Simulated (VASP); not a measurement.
# CuCl in VASP: one cell, several levels of theory

What does VASP give for CuCl built on the zincblende prototype, under +3.1 % biaxial strain in x and y, z held, the cell held fixed? Runs: PBE, r2SCAN. The results are then set beside those of the unnamed code for the same cell.

Code: VASP 6.6.1. PAW datasets, plane waves. (Simulation; spin polarisation is off.)

## 1. The system as given

The cell comes from an earlier relaxation with r2SCAN in another program, then strained, with the atoms relaxed again.

Space group I-4m2 (No. 119), tetragonal; conventional cell a = 3.907 Å, c = 5.358 Å, 20.44 Å³ an atom. Cu has 4 Cl at 2.37 Å; Cl has 4 Cu at 2.37 Å.

Structure file:

```cif
data_structure
_symmetry_space_group_name_H-M 'I-4m2'
_symmetry_Int_Tables_number 119
_cell_length_a 3.9069
_cell_length_b 3.9069
_cell_length_c 5.3575
_cell_angle_alpha 90.000
_cell_angle_beta 90.000
_cell_angle_gamma 90.000
_cell_volume 81.78
loop_
_atom_site_label
_atom_site_type_symbol
_atom_site_symmetry_multiplicity
_atom_site_Wyckoff_symbol
_atom_site_fract_x
_atom_site_fract_y
_atom_site_fract_z
_atom_site_occupancy
Cu1 Cu 2 a 0.00000 0.00000 0.00000 1
Cl1 Cl 2 c 0.00000 0.50000 0.25000 1
```

## 2. PBE at this geometry

Contents of INCAR:

```
ENCUT = 520.000000
SIGMA = 0.020000
EDIFF = 1.00e-07
GGA = PE
PREC = Accurate
IBRION = -1
ISIF = 2
ISMEAR = -1
NBANDS = 16
NELM = 120
NSW = 0
LASPH = .TRUE.
LCHARG = .FALSE.
LWAVE = .FALSE.
LREAL = .FALSE.
```

Contents of KPOINTS:

```
KPOINTS created by Atomic Simulation Environment
0
Gamma
8 8 8
0 0 0
```

Contents of KPOINTS_OPT:

```
special points
6
Reciprocal
0.0000000000 0.0000000000 0.0000000000 1
-0.5000000000 -0.5000000000 0.0000000000 1
-0.3750000000 -0.3750000000 0.2500000000 1
-0.3750000000 0.0000000000 0.3750000000 1
0.0000000000 0.0000000000 0.5000000000 1
-0.5000000000 -0.2500000000 0.2500000000 1
```

Contents of POSCAR:

```
Cu Cl
 1.0000000000000000
     0.0000000000000000    2.7626012521000001    2.6787561836000000
     2.7626012521000001    0.0000000000000000    2.6787561836000000
     2.7626012521000001    2.7626012521000001    0.0000000000000000
 Cu  Cl
   1   1
Cartesian
  0.0000000000000000  0.0000000000000000  0.0000000000000000
  1.3813006260499998  1.3813006260499998  1.3393780918000000
```

Potentials: the recommended PBE PAW datasets, 18 valence electrons in the neutral cell.

The run is started by

```sh
mpirun -np 1 vasp_std
```

Standard output, without the iteration lines:

```text
POSCAR found type information on POSCAR CuCl
 POSCAR found :  2 types and       2 ions
 LDA part: xc-table for (Slater+PW92), standard interpolation
 POSCAR, INCAR and KPOINTS ok, starting setup
 FFT: planning ... GRIDC
 FFT: planning ... GRID_SOFT
 FFT: planning ... GRID
 WAVECAR not read
 entering main loop
 Start KPOINTS_OPT (optional k-point list driver)
k-point batch [1-6\6]
```

OSZICAR:

```text
N       E                     dE             d eps       ncg     rms          rms(c)
DAV:   1     0.114155959831E+03    0.11416E+03   -0.84948E+03  1912   0.135E+03
DAV:   2     0.274688779447E+01   -0.11141E+03   -0.10131E+03  2064   0.259E+02
DAV:   3    -0.630319763801E+01   -0.90501E+01   -0.89260E+01  2496   0.766E+01
DAV:   4    -0.652987626023E+01   -0.22668E+00   -0.22649E+00  2224   0.120E+01
DAV:   5    -0.653894836069E+01   -0.90721E-02   -0.90712E-02  2752   0.260E+00    0.503E+00
DAV:   6    -0.640977819565E+01    0.12917E+00   -0.12818E+00  2328   0.299E+01    0.297E+00
DAV:   7    -0.634061338155E+01    0.69165E-01   -0.42037E-01  2048   0.165E+01    0.179E+00
DAV:   8    -0.633894951412E+01    0.16639E-02   -0.12045E-02  3096   0.118E+00    0.668E-01
DAV:   9    -0.633897075910E+01   -0.21245E-04   -0.27285E-03  2728   0.126E+00    0.631E-02
DAV:  10    -0.633902320929E+01   -0.52450E-04   -0.38595E-04  3032   0.380E-01    0.304E-02
DAV:  11    -0.633907843889E+01   -0.55230E-04   -0.92596E-05  2304   0.103E-01    0.114E-02
DAV:  12    -0.633907723027E+01    0.12086E-05   -0.38446E-06  2952   0.285E-02    0.681E-03
DAV:  13    -0.633907749183E+01   -0.26156E-06   -0.13877E-06  2912   0.148E-02    0.311E-03
DAV:  14    -0.633907752405E+01   -0.32215E-07   -0.91895E-08  2064   0.710E-03
   1 F= -.63390775E+01 E0= -.63390775E+01  d E =-.219739E-07
       N       E                     dE             ncg
DAV:   1     0.240582158863E+04   -0.27027E+04      200
DAV:   2     0.177200091153E+04   -0.63382E+03      208
DAV:   3     0.171927852385E+04   -0.52722E+02      216
DAV:   4     0.171794461859E+04   -0.13339E+01      248
DAV:   5     0.171790586738E+04   -0.38751E-01      256
DAV:   6     0.171790428047E+04   -0.15869E-02      272
DAV:   7     0.171790424945E+04   -0.31019E-04      256
DAV:   8     0.171790424711E+04   -0.23437E-05      232
DAV:   9     0.171790424710E+04   -0.59574E-08      168
```

The lines after F= are the extra pass for the points of KPOINTS_OPT, at fixed density; their E is not a total energy.

Parts of OUTCAR:

```text
k-points           NKPTS =     59   k-points in BZ     NKDIM =     59   number of bands    NBANDS=     16

   NELECT =      18.0000    total number of electrons

   dimension x,y,z NGX =    30 NGY =   30 NGZ =   30
   dimension x,y,z NGXF=    60 NGYF=   60 NGZF=   60

  energy-cutoff  :      520.00
  volume of cell :       40.89
      direct lattice vectors                 reciprocal lattice vectors
     0.000000000  2.762601252  2.678756184    -0.180988841  0.180988841  0.186653792
     2.762601252  0.000000000  2.678756184     0.180988841 -0.180988841  0.186653792
     2.762601252  2.762601252  0.000000000     0.180988841  0.180988841 -0.186653792

 k-points in reciprocal lattice and weights: KPOINTS created by Atomic Simulation Env
   0.00000000  0.00000000  0.00000000       0.002
   0.12500000 -0.00000000  0.00000000       0.016
   0.25000000 -0.00000000  0.00000000       0.016
   0.37500000 -0.00000000  0.00000000       0.016
   0.50000000 -0.00000000  0.00000000       0.008
   0.12500000  0.12500000  0.00000000       0.004
   0.25000000  0.12500000  0.00000000       0.016
   0.37500000  0.12500000  0.00000000       0.016
[... 51 more k-points ...]

 E-fermi :   3.8456

 k-point     1 :       0.0000    0.0000    0.0000
  band No.  band energies     occupation
      1     -13.2869      2.00000
      2      -1.2250      2.00000
      3      -1.2250      2.00000
      4      -1.1793      2.00000
      5       2.1885      2.00000
      6       2.2232      2.00000
      7       3.5725      2.00000
      8       3.5725      2.00000
      9       3.6071      1.99999
     10       4.0746      0.00002
     11      10.3305      0.00000
     12      10.3305      0.00000
     13      10.3763      0.00000
     14      15.0481      0.00000
     15      15.4322      0.00000
     16      16.0992      0.00000

 k-point     2 :       0.1250   -0.0000    0.0000
  band No.  band energies     occupation
      1     -13.2303      2.00000
      2      -1.5061      2.00000
      3      -1.2274      2.00000
      4      -1.1857      2.00000
      5       2.1827      2.00000
      6       2.2130      2.00000
      7       3.2352      2.00000
      8       3.5075      2.00000
      9       3.5293      2.00000
     10       4.7222      0.00000
     11       9.9778      0.00000
     12      10.5084      0.00000
     13      10.5680      0.00000
     14      14.5638      0.00000
     15      14.8644      0.00000
     16      16.6045      0.00000

 k-point     3 :       0.2500   -0.0000    0.0000
  band No.  band energies     occupation
      1     -13.0887      2.00000
      2      -2.1194      2.00000
      3      -1.2356      2.00000
      4      -1.1699      2.00000
      5       2.1903      2.00000
      6       2.2074      2.00000
      7       2.8056      2.00000
      8       3.3422      2.00000
      9       3.3591      2.00000
     10       5.7074      0.00000
     11       9.5988      0.00000
     12      10.7499      0.00000
     13      10.9152      0.00000
     14      14.4366      0.00000
     15      14.5498      0.00000
     16      15.8136      0.00000

 k-point     4 :       0.3750   -0.0000    0.0000
  band No.  band energies     occupation
      1     -12.9394      2.00000
      2      -2.6503      2.00000
      3      -1.2472      2.00000
      4      -1.1565      2.00000
      5       2.2384      2.00000
      6       2.2393      2.00000
      7       2.4580      2.00000
      8       3.1514      2.00000
      9       3.1671      2.00000
     10       6.3006      0.00000
     11       9.8918      0.00000
     12      10.7032      0.00000
     13      10.9660      0.00000
     14      15.2104      0.00000
     15      15.4526      0.00000
     16      15.5305      0.00000

 k-point     5 :       0.5000   -0.0000    0.0000
  band No.  band energies     occupation
      1     -12.8751      2.00000
      2      -2.8550      2.00000
      3      -1.2530      2.00000
      4      -1.1519      2.00000
      5       2.2658      2.00000
      6       2.2787      2.00000
      7       2.3250      2.00000
      8       3.0572      2.00000
      9       3.0746      2.00000
     10       6.4275      0.00000
     11      10.2513      0.00000
     12      10.6265      0.00000
     13      10.9062      0.00000
     14      15.3866      0.00000
     15      16.4534      0.00000
     16      16.6574      0.00000

[... the tables of k-points 6 to 59 left out ...]

  Total       -0.3020050     -0.3020050     -0.2006343      0.0000000      0.0000000      0.0000000
  in kB      -11.8338227    -11.8338227     -7.8616957      0.0000000      0.0000000      0.0000000
  external PRESSURE =     -10.5097803 kB  Pullay stress =       0.0000000 kB

 POSITION                                       TOTAL-FORCE (eV/Angst)
 -----------------------------------------------------------------------------------
      0.00000      0.00000      0.00000        -0.000000     -0.000000     -0.000000
      1.38130      1.38130      1.33938         0.000000      0.000000      0.000000
 -----------------------------------------------------------------------------------
    total drift:                               -0.000002     -0.000002      0.000000

  FREE ENERGIE OF THE ION-ELECTRON SYSTEM (eV)
  ---------------------------------------------------
  free  energy   TOTEN  =        -6.3390775240 eV

  energy  without entropy=       -6.3390775021  energy(sigma->0) =       -6.33907751
```

Hardware: 1 MPI rank of Intel Xeon Platinum 8488C, shared host.

The levels at the points of KPOINTS_OPT are read from vasprun.xml.

Band energies at the special points (eV, zero at the top of v, the last band that the electrons fill by count):

```csv
point,v−1,v,c,c+1
Γ,-0.03,0.00,0.47,6.72
X,-1.03,-1.03,3.40,4.24
U,-0.97,-0.83,4.10,4.94
K,-0.97,-0.83,4.25,5.03
L,-0.55,-0.53,2.82,6.64
W,-1.05,-0.76,5.01,5.03
```

The PBE gap is 0.47 eV, direct at Γ. Pressure: -1.05 GPa; the forces vanish within 0.01 eV/Å.

## 3. Single point with r2SCAN

Contents of INCAR:

```
ENCUT = 520.000000
SIGMA = 0.010000
EDIFF = 1.00e-07
ALGO = Normal
METAGGA = R2SCAN
PREC = Accurate
IBRION = -1
ISIF = 2
ISMEAR = 0
NBANDS = 16
NELM = 120
NSW = 0
LASPH = .TRUE.
LCHARG = .TRUE.
LELF = .TRUE.
LWAVE = .FALSE.
LREAL = .FALSE.
```

KPOINTS is that of step 2.

KPOINTS_OPT is that of step 2.

POSCAR is that of step 2.

The run is started by

```sh
mpirun -np 1 vasp_std
```

Printed to the terminal (iteration lines stand in OSZICAR):

```text
POSCAR found type information on POSCAR CuCl
 POSCAR found :  2 types and       2 ions
 -----------------------------------------------------------------------------
|                                                                             |
|                                                                             |
|     You enforced a specific xc type in the INCAR file but a different       |
|     I HOPE YOU KNOW WHAT YOU ARE DOING!                                     |
|                                                                             |
 -----------------------------------------------------------------------------

 LDA part: xc-table for (None), standard interpolation
 POSCAR, INCAR and KPOINTS ok, starting setup
 FFT: planning ... GRIDC
 FFT: planning ... GRID_SOFT
 FFT: planning ... GRID
 WAVECAR not read
 entering main loop
 Start KPOINTS_OPT (optional k-point list driver)
k-point batch [1-6\6]
```

OSZICAR:

```text
N       E                     dE             d eps       ncg     rms          rms(c)
DAV:   1     0.100683770182E+03    0.10068E+03   -0.86082E+03  1912   0.137E+03
DAV:   2    -0.124934942108E+02   -0.11318E+03   -0.10302E+03  2072   0.263E+02
DAV:   3    -0.215663948602E+02   -0.90729E+01   -0.89475E+01  2456   0.780E+01
DAV:   4    -0.217881646630E+02   -0.22177E+00   -0.22159E+00  2232   0.120E+01
DAV:   5    -0.217968303287E+02   -0.86657E-02   -0.86649E-02  2736   0.259E+00    0.582E+00
DAV:   6    -0.182488137634E+02    0.35480E+01   -0.48613E+00  1920   0.516E+01    0.428E+00
DAV:   7    -0.179505168281E+02    0.29830E+00   -0.82965E-01  2080   0.254E+01    0.228E+00
DAV:   8    -0.179596302599E+02   -0.91134E-02   -0.31840E-01  2296   0.134E+01    0.113E+00
DAV:   9    -0.179447355821E+02    0.14895E-01   -0.56314E-02  2488   0.654E+00    0.151E-01
DAV:  10    -0.179452420118E+02   -0.50643E-03   -0.30832E-03  2432   0.479E-01    0.122E-01
DAV:  11    -0.179449996711E+02    0.24234E-03   -0.53009E-04  2664   0.391E-01    0.714E-02
DAV:  12    -0.179449014824E+02    0.98189E-04   -0.71942E-04  3032   0.399E-01    0.864E-02
DAV:  13    -0.179448580827E+02    0.43400E-04   -0.18328E-04  2704   0.194E-01    0.528E-02
DAV:  14    -0.179448499620E+02    0.81207E-05   -0.24211E-05  2976   0.114E-01    0.127E-02
DAV:  15    -0.179448495660E+02    0.39596E-06   -0.54952E-06  3128   0.211E-02    0.511E-03
DAV:  16    -0.179448504744E+02   -0.90838E-06   -0.92564E-07  2560   0.121E-02    0.179E-03
DAV:  17    -0.179448503140E+02    0.16036E-06   -0.58692E-08  1448   0.290E-03    0.753E-04
DAV:  18    -0.179448503035E+02    0.10521E-07   -0.12344E-08  1176   0.125E-03
   1 F= -.17944850E+02 E0= -.17944850E+02  d E =-.540565E-53
       N       E                     dE             ncg
DAV:   1     0.238857921836E+04   -0.27200E+04      200
DAV:   2     0.173556611339E+04   -0.65301E+03      208
DAV:   3     0.168189623922E+04   -0.53670E+02      224
DAV:   4     0.168066042596E+04   -0.12358E+01      248
DAV:   5     0.168061815560E+04   -0.42270E-01      256
DAV:   6     0.168061598164E+04   -0.21740E-02      272
DAV:   7     0.168061597669E+04   -0.49506E-05      256
DAV:   8     0.168061597662E+04   -0.67369E-07      224
```

OUTCAR, selected sections:

```text
k-points           NKPTS =     59   k-points in BZ     NKDIM =     59   number of bands    NBANDS=     16

   NELECT =      18.0000    total number of electrons

   dimension x,y,z NGX =    30 NGY =   30 NGZ =   30
   dimension x,y,z NGXF=    60 NGYF=   60 NGZF=   60

  energy-cutoff  :      520.00
  volume of cell :       40.89
      direct lattice vectors                 reciprocal lattice vectors
     0.000000000  2.762601252  2.678756184    -0.180988841  0.180988841  0.186653792
     2.762601252  0.000000000  2.678756184     0.180988841 -0.180988841  0.186653792
     2.762601252  2.762601252  0.000000000     0.180988841  0.180988841 -0.186653792

 k-points in reciprocal lattice and weights: KPOINTS created by Atomic Simulation Env
   0.00000000  0.00000000  0.00000000       0.002
   0.12500000 -0.00000000  0.00000000       0.016
   0.25000000 -0.00000000  0.00000000       0.016
   0.37500000 -0.00000000  0.00000000       0.016
   0.50000000 -0.00000000  0.00000000       0.008
   0.12500000  0.12500000  0.00000000       0.004
   0.25000000  0.12500000  0.00000000       0.016
   0.37500000  0.12500000  0.00000000       0.016
[... 51 more k-points ...]

 E-fermi :   3.5346

 k-point     1 :       0.0000    0.0000    0.0000
  band No.  band energies     occupation
      1     -14.2671      2.00000
      2      -1.6469      2.00000
      3      -1.6469      2.00000
      4      -1.6006      2.00000
      5       2.0279      2.00000
      6       2.0609      2.00000
      7       3.3939      2.00000
      8       3.3939      2.00000
      9       3.4291      2.00000
     10       4.2370      0.00000
     11      10.6111      0.00000
     12      10.6112      0.00000
     13      10.6544      0.00000
     14      15.3246      0.00000
     15      15.7219      0.00000
     16      16.3405      0.00000

 k-point     2 :       0.1250   -0.0000    0.0000
  band No.  band energies     occupation
      1     -14.2104      2.00000
      2      -1.9239      2.00000
      3      -1.6499      2.00000
      4      -1.6075      2.00000
      5       2.0220      2.00000
      6       2.0507      2.00000
      7       3.0860      2.00000
      8       3.3292      2.00000
      9       3.3516      2.00000
     10       4.8611      0.00000
     11      10.2240      0.00000
     12      10.7946      0.00000
     13      10.8544      0.00000
     14      14.8032      0.00000
     15      15.1100      0.00000
     16      16.8226      0.00000

 k-point     3 :       0.2500   -0.0000    0.0000
  band No.  band energies     occupation
      1     -14.0687      2.00000
      2      -2.5381      2.00000
      3      -1.6596      2.00000
      4      -1.5925      2.00000
      5       2.0294      2.00000
      6       2.0451      2.00000
      7       2.6430      2.00000
      8       3.1644      2.00000
      9       3.1813      2.00000
     10       5.8894      0.00000
     11       9.7902      0.00000
     12      11.0237      0.00000
     13      11.1989      0.00000
     14      14.6812      0.00000
     15      14.7862      0.00000
     16      15.9693      0.00000

 k-point     4 :       0.3750   -0.0000    0.0000
  band No.  band energies     occupation
      1     -13.9198      2.00000
      2      -3.0760      2.00000
      3      -1.6723      2.00000
      4      -1.5796      2.00000
      5       2.0763      2.00000
      6       2.0787      2.00000
      7       2.2885      2.00000
      8       2.9734      2.00000
      9       2.9887      2.00000
     10       6.5145      0.00000
     11      10.0526      0.00000
     12      10.9364      0.00000
     13      11.2129      0.00000
     14      15.4117      0.00000
     15      15.7715      0.00000
     16      15.7976      0.00000

 k-point     5 :       0.5000   -0.0000    0.0000
  band No.  band energies     occupation
      1     -13.8557      2.00000
      2      -3.2843      2.00000
      3      -1.6786      2.00000
      4      -1.5752      2.00000
      5       2.1037      2.00000
      6       2.1187      2.00000
      7       2.1545      2.00000
      8       2.8787      2.00000
      9       2.8955      2.00000
     10       6.6443      0.00000
     11      10.4066      0.00000
     12      10.8423      0.00000
     13      11.1347      0.00000
     14      15.5707      0.00000
     15      16.8125      0.00000
     16      17.0284      0.00000

[... the tables of k-points 6 to 59 left out ...]

  Total       -0.7950262     -0.7950262     -0.6909232      0.0000000      0.0000000      0.0000000
  in kB      -31.1524657    -31.1524657    -27.0732720      0.0000000      0.0000000      0.0000000
  external PRESSURE =     -29.7927344 kB  Pullay stress =       0.0000000 kB

 POSITION                                       TOTAL-FORCE (eV/Angst)
 -----------------------------------------------------------------------------------
      0.00000      0.00000      0.00000        -0.000000     -0.000000     -0.000000
      1.38130      1.38130      1.33938         0.000000      0.000000      0.000000
 -----------------------------------------------------------------------------------
    total drift:                                0.000033      0.000033      0.000018

  FREE ENERGIE OF THE ION-ELECTRON SYSTEM (eV)
  ---------------------------------------------------
  free  energy   TOTEN  =       -17.9448503035 eV

  energy  without entropy=      -17.9448503035  energy(sigma->0) =      -17.94485030
```

Hardware: 1 MPI rank of Intel Xeon Platinum 8488C, shared host.

The levels at the points of KPOINTS_OPT are read from vasprun.xml.

Levels at the named points, in eV from the top of band v (v: the last filled band by count, c: the next):

```csv
point,v−1,v,c,c+1
Γ,-0.04,0.00,0.81,7.18
X,-1.03,-1.03,3.62,4.61
U,-0.96,-0.83,4.39,5.31
K,-0.96,-0.82,4.54,5.43
L,-0.55,-0.53,3.22,6.98
W,-1.05,-0.75,5.22,5.52
```

Gap with r2SCAN: 0.81 eV, direct (Γ). The pressure is -2.98 GPa; the forces vanish within 0.01 eV/Å.

The maps below are laid out on this run's own conventional cell (a, b, c = 3.907, 3.907, 5.358 Å).

Density in a lattice plane of the grid's cell (edges 3.91 and 5.36 Å, at 0.000 of the third edge), which holds Cu and Cl.

Ten even steps from ' ' (-0.03 e/Å³) to '@' (18.09 e/Å³):
```
##++::                          ::++
::::..                          ..::
                                    
                                    
                                    
                                    
                                    
                                    
                                    
                                    
                                    
                                    
                                    
                                    
                                    
                                    
                                    
::::..                          ..::
##++::                          ::++
@@##==..                      ..==##
```
Columns run along the first of these edges and rows up along the second, over one cell in 18 and 20 even steps from the bottom left corner. Atoms in the plane (fractional): Cu at (0.00, 0.00), Cl at (0.50, 0.75).

ELF in the same plane.

Values, 12 rows by 8 columns:
```
0.02 0.09 0.17 0.76 0.84 0.76 0.17 0.09
0.15 0.13 0.63 0.87 0.74 0.87 0.63 0.13
0.09 0.22 0.81 0.77 0.21 0.77 0.81 0.22
0.03 0.22 0.75 0.84 0.74 0.84 0.75 0.22
0.01 0.09 0.51 0.78 0.84 0.78 0.51 0.09
0.00 0.01 0.11 0.36 0.49 0.36 0.11 0.01
0.01 0.01 0.02 0.05 0.08 0.05 0.02 0.01
0.03 0.03 0.02 0.02 0.02 0.02 0.02 0.03
0.09 0.08 0.05 0.02 0.01 0.02 0.05 0.08
0.15 0.16 0.13 0.05 0.02 0.05 0.13 0.16
0.02 0.12 0.17 0.09 0.08 0.09 0.17 0.12
0.01 0.03 0.14 0.26 0.49 0.26 0.14 0.03
```
Columns run along the first of these edges and rows up along the second, over one cell in 8 and 12 even steps from the bottom left corner. Atoms in the plane (fractional): Cu at (0.00, 0.00), Cl at (0.50, 0.75).

Both are smooth fields of the valence electrons: close to the nuclei they are not physical.

The highest ELF values outside the cores: 0.88 in the shell around Cl, 0.7 Å from Cl.

## 4. Summary

```
 level  gap (eV)  pressure (GPa)  unnamed: gap (eV)  unnamed: pressure (GPa)
   PBE      0.47           -1.05              0.46                   -1.14
r2SCAN      0.81           -2.98              0.83                   -3.02
```

What this shows: The gap spans 0.47 eV (PBE) to 0.81 eV (r2SCAN). The pressure is highest with PBE (-1.1 GPa) and lowest with r2SCAN (-3.0 GPa), which orders the cells that they would relax to. The two programs agree on the gap within 0.03 eV, far less than the spread between functionals. The two codes have different PAW datasets and cutoffs. VASP's cell holds 18 valence electrons and the unnamed code's 26.

Wall-clock times with 2 atoms in the input: PBE single point, 76 s; r2SCAN single point, 4.2 min. They ran on one MPI rank of Intel Xeon Platinum 8488C. Each time covers all that its run computed. The machines were shared with other jobs.
